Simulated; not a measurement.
An ordered 8-atom cell of Al₄Sb₃P on the zincblende lattice (R3m), relaxed with r2SCAN. Space group R3m (No. 160), trigonal; a = 4.246 Å, c = 41.658 Å in the conventional setting, 27.10 Å³ an atom. P has 4 Al at 2.38–2.54 Å; Sb has 4 Al at 2.63–2.67 Å; Sb has 4 Al at 2.63–2.66 Å; Al has 3 P at 2.54 Å and 1 Sb at 2.67 Å; Al has 4 Sb at 2.63–2.66 Å; Al has 1 P at 2.38 Å and 3 Sb at 2.63 Å.

```
CELL_PARAMETERS angstrom
2.12295 1.22569 13.88598
-2.12295 1.22569 13.88598
0.00000 -2.45138 13.88598
ATOMIC_POSITIONS crystal
P 0.00006 0.00006 0.00006
Sb 0.74637 0.74637 0.74637
Sb 0.49981 0.49981 0.49981
Sb 0.25323 0.25323 0.25323
Al 0.68237 0.68237 0.68237
Al 0.43586 0.43586 0.43586
Al 0.18932 0.18932 0.18932
Al 0.94298 0.94298 0.94298
```

The questions ask for values computed with an electronic-structure code on this geometry. The calculation is non-magnetic, and the structure need not be a phase that has been made.

Given (8×8×8 mesh): The PBE gap is direct at Γ: 0.34 eV.

**Question.** How does the gap change from PBE to PBE+SOC (8×8×8)?

**Answer.** PBE+SOC gives a direct gap of 0.14 eV at Γ. The gap differs by -0.20 eV from PBE's.

**Question.** How does the gap change from PBE to r2SCAN (8×8×8)?

**Answer.** The r2SCAN gap is direct at Γ: 0.71 eV. The gap differs by +0.37 eV from PBE's.

**Question.** Order these levels by the gap that they give, smallest first.
A. PBE0
B. PBE
C. r2SCAN
D. HSE06

**Answer.** B (0.34 eV), C (0.71 eV), D (0.98 eV), A (1.62 eV).

**Question.** Roughly how does the cost of the PBE0 run (4×4×4) compare with r2SCAN's (8×8×8)?

**Answer.** About 7 times as much (12 core-minutes against 110 core-seconds, on 4 threads of Arm Neoverse V2 (shared host)).

**Question.** How do the levels compare, in gap and in cost?

**Answer.** r2SCAN covers 58 % of the step from PBE to HSE06, while HSE06 needs about 7 times r2SCAN's cost (on a coarser mesh). For gaps to 0.1 eV, spin-orbit coupling (up to 0.20 eV here) has to be included. All these functionals give a gap of the same kind, direct.

Only the levels marked +SOC include spin-orbit coupling.
